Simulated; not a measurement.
input.yaml

```yaml
crystal:
  lattice:
    - [3.437444304, 0.0, 0.0]
    - [-1.718722152, 2.9769140913, 0.0]
    - [0.0, 0.0, 11.8643859356]
  atoms:
    - { symbol: Sb, position: [1.0, 1.0, 0.0] }
    - { symbol: Sb, position: [1.0, 1.0, 0.5] }
    - { symbol: Sb, position: [0.3333333333, 0.6666666667, 0.25] }
    - { symbol: Sb, position: [0.6666666667, 0.3333333333, 0.75] }
hamiltonian:
  xc: blyp
  pseudopotentials:
    kind: paw
    paw:
      Sb: "pseudopotentials/Sb.paw"
basis:
  ecutwfc: 420
  fft_grid_basis: typed
kpoints:
  mp_grid: { grid: [14, 14, 4], shift: [0, 0, 0] }
magnetization:
  spin_polarized: false
scf:
  occupations: { method: fermi_dirac, width: 0.1 }
```

Output

```
Engine: dft, aarch64-unknown-linux-gnu
Pseudopotentials: kind: paw
Pseudopotential: Sb, paw, valence charge 15, recommended cutoff 420 eV (normal) 
Functional definition: BLYP
  parameter beta = 0.0042
  parameter a = 0.04918
  parameter b = 0.132
  parameter c = 0.2533
  parameter d = 0.349
  exchange = b88_x(beta = beta)
  correlation = lyp_c(a = a, b = b, c = c, d = d)
Crystal: 4 atoms, lattice volume = 121.408 Å³
Basis set: ecut = 420 eV, 2343 PW (Γ), exchange–correlation on 48×48×160 points (8 copies of the dense FFT grid, shifted against one another)
Bands: 35, of which v1, the nominal top of the filled ones, is band 30 counted from 1 (29 counted from 0)
Symmetry: 24 space group operations
Space group: P63/mmc (ITA 194), of the structure as read, at distance tolerance 5.0e-5 Å
k-points: 72 of 784
Non-local potential: Sb, projectors of the file, l = 0: 2, l = 1: 2, l = 2: 2, l = 3: 2
PAW form: soft (Blöchl's): semilocal exchange-correlation on the pseudo side does not see the compensation charge
PAW frozen core: Sb, regenerated for the run's functional, and the local potential with it (the file was generated under x = pbe(κ = 0.804, μ = 0.2195149727645171), c = pbe(β = 0.06672455060314922))
PAW one-centre angular grid: Sb, 590 points (default); XC on 64 Gauss nodes
Initial density: superposition of atomic densities (neutral atoms: chi_scale 0, normalization atom), corrected by the library's trained network
Initial wavefunctions: pseudopotential atomic-orbital guess
Functional: x = b88, c = lyp
SCF iter   1: F=—  HF=-26003.126416 eV  |F-HF|=—  |Δ(HF+E_count)|=         —  Δρ=6.63e-3  dr2=5.02e-2  ethr=1.77e-3  ⟨swp⟩=7.6  Hψ=10185  notcnv=0
SCF iter   2: F=—  HF=-26003.115072 eV  |F-HF|=—  |Δ(HF+E_count)|=   1.13e-2  Δρ=4.35e-3  dr2=2.34e-2  ethr=8.37e-5  ⟨swp⟩=1.5  Hψ=3170  notcnv=0
SCF iter   3: F=—  HF=-26003.109857 eV  |F-HF|=—  |Δ(HF+E_count)|=   5.22e-3  Δρ=1.06e-3  dr2=1.01e-3  ethr=3.90e-5  ⟨swp⟩=2.1  Hψ=3132  notcnv=0
SCF iter   4: F=—  HF=-26003.109749 eV  |F-HF|=—  |Δ(HF+E_count)|=   1.08e-4  Δρ=2.36e-4  dr2=1.00e-4  ethr=1.68e-6  ⟨swp⟩=2.0  Hψ=4660  notcnv=0
SCF iter   5: F=—  HF=-26003.109809 eV  |F-HF|=—  |Δ(HF+E_count)|=   6.06e-5  Δρ=1.58e-4  dr2=1.94e-5  ethr=1.67e-7  ⟨swp⟩=3.0  Hψ=5296  notcnv=0
SCF iter   6: F=—  HF=-26003.109802 eV  |F-HF|=—  |Δ(HF+E_count)|=   7.00e-6  Δρ=2.60e-5  dr2=1.13e-6  ethr=3.23e-8  ⟨swp⟩=2.0  Hψ=4658  notcnv=0
SCF iter   7: F=-26003.109804 eV  HF=-26003.109804 eV  |F-HF|=2.09e-8  |Δ(HF+E_count)|=   1.10e-6  Δρ=4.00e-6  dr2=1.69e-8  ethr=1.67e-10  ⟨swp⟩=1.1  Hψ=6042  notcnv=0
SCF 1 converged in 7 iterations: F = -26003.109804 eV  dr2 = 1.69e-8
SCF converged after 7 iterations
Free energy (F): -26003.109804 eV
Harris-Foulkes:  -26003.109804 eV  (|F-HF|=2.09e-8)
Internal energy: -26003.013870 eV  (E = F + TS)
E sigma→0 (E₀):  -26003.061837 eV
Entropy (-TS):   -0.095934 eV (-23.983 meV/atom)
Fermi energy:    10.283693 eV
--- Per-component energies (eV) ---
  E_band       = -652.945768
  E_kinetic    = 826.442600
  E_local      = -6117.970279  (includes V_loc(G=0)·N_el)
  E_nonlocal   = 1430.651279
  E_hartree    = 2767.686109
  E_xc         = -544.911723
  E_vxc        = -372.119501  (∫ρ·V_xc dr)
  E_paw        = -18367.526507  (= ΣΔE_a)
  E_vpaw       = -1955.320949  (= ΣTr[D̂ρ^β])
  E_aug_tail   = -0.000006  (compensation charges beyond the density's cutoff)
  E_ewald      = -5997.100076
  E_core_change = -0.285267  (= ΣΔE_core)
  E_smearing   = -0.095934  (= −TS)
  E_closure    = -0.000000  (closes the sum)
  Σ components = -26003.109804   (vs F -26003.109804, Δ=0.00e0)
```

The run behind this (4 atoms in its input) took 4.8 s on 2 threads of Arm Neoverse V2. The host was shared, and the program was a development build.
